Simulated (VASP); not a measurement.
Input of a VASP 6.6.1 run:

File INCAR:

```
SYSTEM = PtS2
PREC     = Accurate       ! precision mode
ENCUT    = 520            ! plane-wave cutoff, eV
EDIFF    = 1E-6           ! SCF threshold, eV
ISMEAR   = 0              ! smearing method
SIGMA    = 0.02           ! smearing width, eV
LREAL    = .False.        ! projectors in reciprocal space
LASPH    = .True.         ! aspherical terms in the spheres
NELM     = 100            ! most SCF steps
ALGO     = Fast           ! electronic algorithm
ISIF     = 2              ! what is computed and relaxed
LWAVE    = .False.        ! write WAVECAR
LCHARG   = .True.         ! write CHGCAR
LDIPOL   = .True.       
IDIPOL   = 3            
DIPOL    = 0.5 0.5 0.500
GGA      = PE             ! functional
IVDW     = 12             ! dispersion correction
LELF     = .True.         ! ELF
LVHAR    = .True.       
LVACPOTAV= .True.       
NBANDS   = 18             ! bands
```

The input KPOINTS:

```
regular mesh
0
Gamma
  9 9 1
  0 0 0
```

POSCAR

```
PtS2
1.0
    3.5410000000      0.0000000000      0.0000000000
   -1.7705000000      3.0665959548      0.0000000000
    0.0000000000      0.0000000000     32.0000000000
Pt S
1 2
Direct
    0.0000000000      0.0000000000      0.5000000000
    0.3333333333      0.6666666667      0.5388125000
    0.6666666667      0.3333333333      0.4611875000
```

Potentials or basis: VASP PAW PBE potentials, release 64 (Pt, S).

Launch:

```bash
$ cat potpaw_PBE.64/Pt/POTCAR potpaw_PBE.64/S/POTCAR > POTCAR
$ mpirun -np 1 vasp_std > vasp.out
```

Task: Estimate the ionisation potential of the upper face.

Result: 6.37 eV.

Task: What does it give for the band gap on the k mesh?

Result: 1.84 eV, indirect (least direct gap 1.92 eV).

Forces in eV/Å, atoms in the order of the input:
```
Pt   0.000  0.000  0.000
S    0.000  0.000 -0.040
S    0.000  0.000  0.040
```

Caveat: spin-orbit coupling is left out, which moves the levels of the heavy elements. As with any semilocal functional, this PBE gap is likely too small.

The PBE+D3(BJ) single point behind this (3 atoms in its input) took 55 s (wall time) on one MPI rank of Intel Xeon 6975P-C (Granite Rapids). The host was shared with other jobs.
